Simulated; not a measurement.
**Ge3Te2S polymorphs, one row open**

These are results of DFT PBE, scalar-relativistic, plane waves, PAW, not measurements. Settings: cutoff 420 eV, Γ-centred meshes spaced at most about 0.3 Å⁻¹, and about 0.25 Å⁻¹ or finer for metals (2π included), Gaussian smearing. No spin polarisation.

All energies are static (0 K, no zero-point motion). Rows are sorted by volume; energies count from the lowest form computed. Coordination counts Ge or Te atoms around S (for each partner element, those within 1.25 times its shortest distance or 1.15 times the sum of covalent radii, where it is the nearest in units of that sum or under 1.3; the shortest distance is added where it is long for a bond). The table shows 5 of 7 forms computed.

| row | form | source | atoms | coordination | V (Å³/atom) | gap on mesh (eV) | ΔE (meV/atom) |
| --- | --- | --- | --- | --- | --- | --- | --- |
| 1 | P6/mmm | invented | 6 | S 8 from 2.9 Å | 24.3 | 0 | ? |
| 2 | P6/mmm | invented | 6 | S 6 from 3.1 Å | 24.6 | 0 | 367 |
| 3 | R-3m | invented | 6 | S 6 from 2.7 Å | 24.7 | 0 | 92 |
| 4 | P-4m2 | invented | 6 | S 4 from 2.9 Å | 26.1 | 0 | 0 |
| 5 | P6mm | invented | 6 | S 6 from 3.2 Å | 32.6 | 0.34 | 172 |

The cell of row 1:

```cif
data_structure
_symmetry_space_group_name_H-M 'P6/mmm'
_symmetry_Int_Tables_number 191
_cell_length_a 5.4089
_cell_length_b 5.4089
_cell_length_c 5.7624
_cell_angle_alpha 90.000
_cell_angle_beta 90.000
_cell_angle_gamma 120.000
_cell_volume 146.00
loop_
_atom_site_label
_atom_site_type_symbol
_atom_site_symmetry_multiplicity
_atom_site_Wyckoff_symbol
_atom_site_fract_x
_atom_site_fract_y
_atom_site_fract_z
_atom_site_occupancy
Ge1 Ge 2 c 0.33333 0.66667 0.00000 1
Ge2 Ge 1 b 0.00000 0.00000 0.50000 1
Te1 Te 2 d 0.33333 0.66667 0.50000 1
S1 S 1 a 0.00000 0.00000 0.00000 1
```

Question: Estimate the missing energy, and say where the row ranks.

Answer: 144 meV/atom, which puts it above row 3 and below row 5. Counting Ge or Te atoms around S, row 1 has S 8 from 2.9 Å and the lowest form (row 4) has S 4 from 2.9 Å.

An observed structure of this formula, if there is one, may be missing.

The k mesh leaves some 4 meV/atom of noise in the energy of each metallic cell. No dispersion correction is applied, so the spacing and binding between layers, chains or molecules are poorly described (P-4m2, P6mm, P6/mmm at 24.6 Å³/atom), and this can change margins and order among such cells. These runs have no spin–orbit coupling, which can matter for Te. Kohn–Sham gaps at this level usually fall short of measured ones. The missing spin–orbit coupling can work the other way here. The zero gap of P-4m2, R-3m, P6/mmm at 24.3 Å³/atom, P6/mmm at 24.6 Å³/atom may come from the functional, which often closes small gaps. Cells relaxed within their symmetry can be saddle points. Some candidate types were left out of the draw beforehand, so a known form may be missing.
